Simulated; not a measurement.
Input

```yaml
crystal:
  lattice:
    - [2.5197318023, 0.0, 0.0]
    - [-1.2598659011, 2.1821517515, 0.0]
    - [0.0, 0.0, 7.1928033442]
  atoms:
    - { symbol: C, position: [1.0, 1.0, 0.25] }
    - { symbol: C, position: [0.0, 0.0, 0.75] }
    - { symbol: C, position: [0.3333333333, 0.6666666667, 0.25] }
    - { symbol: C, position: [0.6666666667, 0.3333333333, 0.75] }
hamiltonian:
  xc: r2scan
  pseudopotentials:
    kind: paw
    paw:
      C: "pseudopotentials/C.paw"
basis:
  ecutwfc: 500
  fft_grid_basis: typed
kpoints:
  mp_grid: { grid: [14, 14, 4], shift: [0, 0, 0] }
magnetization:
  spin_polarized: false
scf:
  occupations: { method: fermi_dirac, width: 0.05 }
output:
  stress: true
```

and its output:

```
Engine: dft, x86_64-unknown-linux-gnu
Pseudopotentials: kind: paw
Pseudopotential: C, paw, valence charge 4, recommended cutoff 500 eV (meta_gga) 
Functional definition: r2SCAN
  parameter k0 = 0.174
  parameter k1 = 0.065
  parameter a1 = 4.9479
  exchange = r2scan_x(k0 = k0, k1 = k1, a1 = a1)
  correlation = r2scan_c
Crystal: 4 atoms, lattice volume = 39.549 Å³
Basis set: ecut = 500 eV, 993 PW (Γ), exchange–correlation on 80×80×216 points (64 copies of the dense FFT grid, shifted against one another)
Bands: 12, of which v1, the nominal top of the filled ones, is band 8 counted from 1 (7 counted from 0)
Symmetry: 24 space group operations
Space group: P63/mmc (ITA 194), of the structure as read, at distance tolerance 3.4e-5 Å
k-points: 72 of 784
Non-local potential: C, projectors of the file, l = 0: 2, l = 1: 2, l = 2: 1
PAW form: soft (Blöchl's): semilocal exchange-correlation on the pseudo side does not see the compensation charge
PAW frozen core: C, regenerated for the run's functional (the file was generated under x = pbe(κ = 0.804, μ = 0.2195149727645171), c = pbe(β = 0.06672455060314922))
PAW one-centre angular grid: C, 302 points (default); XC on 239 of its mesh's 2573 points in the sphere
Initial density: superposition of atomic densities (neutral atoms: chi_scale 0, normalization atom), corrected by the library's trained network
Initial wavefunctions: pseudopotential atomic-orbital guess
Functional: x = r2scan, c = r2scan; τ floored in thin density (d = 2e-4 eV/Å³)
SCF iter   1: F=—  HF=-1006.427201 eV  |F-HF|=—  |Δ(HF+E_count)|=         —  Δρ=8.06e-3  dr2=7.52e-3  dr2_τ=6.66e-1  ethr=1.77e-3  ⟨swp⟩=6.2  Hψ=4998  notcnv=0
SCF iter   2: F=—  HF=-1006.496556 eV  |F-HF|=—  |Δ(HF+E_count)|=   6.94e-2  Δρ=4.85e-3  dr2=2.77e-3  dr2_τ=1.29e-4  ethr=4.70e-5  ⟨swp⟩=2.0  Hψ=2304  notcnv=0
SCF iter   3: F=—  HF=-1006.496711 eV  |F-HF|=—  |Δ(HF+E_count)|=   1.55e-4  Δρ=1.64e-3  dr2=5.56e-4  dr2_τ=6.42e-5  ethr=1.73e-5  ⟨swp⟩=2.7  Hψ=1507  notcnv=0
SCF iter   4: F=—  HF=-1006.496614 eV  |F-HF|=—  |Δ(HF+E_count)|=   9.70e-5  Δρ=6.60e-4  dr2=7.89e-5  dr2_τ=3.49e-6  ethr=3.47e-6  ⟨swp⟩=2.0  Hψ=1404  notcnv=0
SCF iter   5: F=—  HF=-1006.496601 eV  |F-HF|=—  |Δ(HF+E_count)|=   1.37e-5  Δρ=1.13e-4  dr2=4.43e-6  dr2_τ=6.16e-7  ethr=4.93e-7  ⟨swp⟩=2.9  Hψ=1491  notcnv=0
SCF iter   6: F=-1006.496600 eV  HF=-1006.496600 eV  |F-HF|=2.15e-8  |Δ(HF+E_count)|=   1.07e-6  Δρ=1.10e-5  dr2=1.82e-8  dr2_τ=1.71e-9  ethr=6.25e-10  ⟨swp⟩=3.5  Hψ=4008  notcnv=0
SCF 1 converged in 6 iterations: F = -1006.496600 eV  dr2 = 1.82e-8
SCF converged after 6 iterations
Free energy (F): -1006.496600 eV
Harris-Foulkes:  -1006.496600 eV  (|F-HF|=2.15e-8)
Internal energy: -1006.496597 eV  (E = F + TS)
E sigma→0 (E₀):  -1006.496598 eV
Entropy (-TS):   -0.000002 eV (-0.001 meV/atom)
Fermi energy:    5.756883 eV
--- Per-component energies (eV) ---
  E_band       = -59.884532
  E_kinetic    = 354.304665
  E_local      = -661.669049  (includes V_loc(G=0)·N_el)
  E_nonlocal   = 105.610131
  E_hartree    = 205.653954
  E_xc         = -186.338135
  E_vxc        = -258.013085  (∫ρ·V_xc dr)
  E_paw        = -402.627691  (= ΣΔE_a)
  E_vpaw       = -25.919581  (= ΣTr[D̂ρ^β])
  E_aug_tail   = 0.000017  (compensation charges beyond the density's cutoff)
  E_vtau       = 14.494213  (kinetic-family band-sum trace: ∫τ·v_τ [+ j·A + Jᵃ·Aᵃ] dr)
  E_ewald      = -421.331393
  E_core_change = -0.099095  (= ΣΔE_core)
  E_smearing   = -0.000002  (= −TS)
  E_closure    = 0.000000  (closes the sum)
  Σ components = -1006.496600   (vs F -1006.496600, Δ=0.00e0)
--- Stress (GPa, compression-positive) ---
      -27.536021      -0.000000       0.000000
       -0.000000     -27.536021       0.000000
        0.000000       0.000000      -0.244145
  P = ⅓ Tr σ = -18.4387 GPa (-184.387 kbar)
```

Run time: the r2SCAN equation of state behind this (4 atoms in its input) took 4.4 s of wall time on one thread (processor not recorded). The program was a development build.
